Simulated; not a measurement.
This SiTe2 structure is the end of a relaxation. The cell was found from a structure generator's guess, not taken from experiment.

These are results of an electronic-structure code, DFT PBE+D3(BJ), scalar-relativistic, plane waves, PAW, not measurements. Cutoff 420 eV, Γ-centred mesh, Gaussian smearing, no spin polarisation.

```yaml
crystal:
  lattice:
    - [3.73993, 0.00000, 0.00000]
    - [-1.86996, 3.23887, 0.00000]
    - [0.00000, 0.00000, 13.73317]
  atoms:
    - { symbol: Si, position: [0.66667, 0.33333, 0.76081] }
    - { symbol: Si, position: [0.33333, 0.66667, 0.23919] }
    - { symbol: Te, position: [0.33333, 0.66667, 0.87958] }
    - { symbol: Te, position: [0.00000, 0.00000, 0.64171] }
    - { symbol: Te, position: [0.66667, 0.33333, 0.12042] }
    - { symbol: Te, position: [0.00000, 0.00000, 0.35829] }
```

The zero of energy is the elements' standard structures at the same level; no fitted shifts are applied.

Question: Find its symmetry and describe it.

Answer: P-3m1 (No. 164). Conventional cell: a = 3.740 Å, c = 13.733 Å. Si is surrounded by 6 Te at 2.71 Å; Te on its first site has 3 Si at 2.71 Å; around Te on its second site lie 3 Si at 2.71 Å.

Question: How far does it lie from the elements in energy?

Answer: +0.05 eV/atom. It can't be a ground state, since the elements alone are lower.

Question: Is it a metal?

Answer: Yes, bands cross the Fermi level on the 12×12×4 mesh.

The last run used a 12×12×4 mesh (in the run's order of axes) for its 6-atom cell and Gaussian smearing of 0.10 eV. Spin–orbit coupling, which can matter for Te, is left out. Symmetry constrained the relaxation, so the result can be a saddle point.

Wall-clock times with 6 atoms in the input, where recorded: PBE+D3(BJ) single point, 7.9 s; PBE+D3(BJ) cell relaxation (2 runs), 1.8 to 4.8 min each. They ran on one thread of Intel Xeon at 2.5 GHz (Skylake/Cascade Lake). Launch command: `dft run input.yaml --threads 1 --pin off --max-ram 2560MiB --backend cpu --events-out ev --progress --plain --runs-dir out`. The times give a sense of scale, and aren't a controlled comparison. The hosts were shared, so the times are rough. The program was a development build.
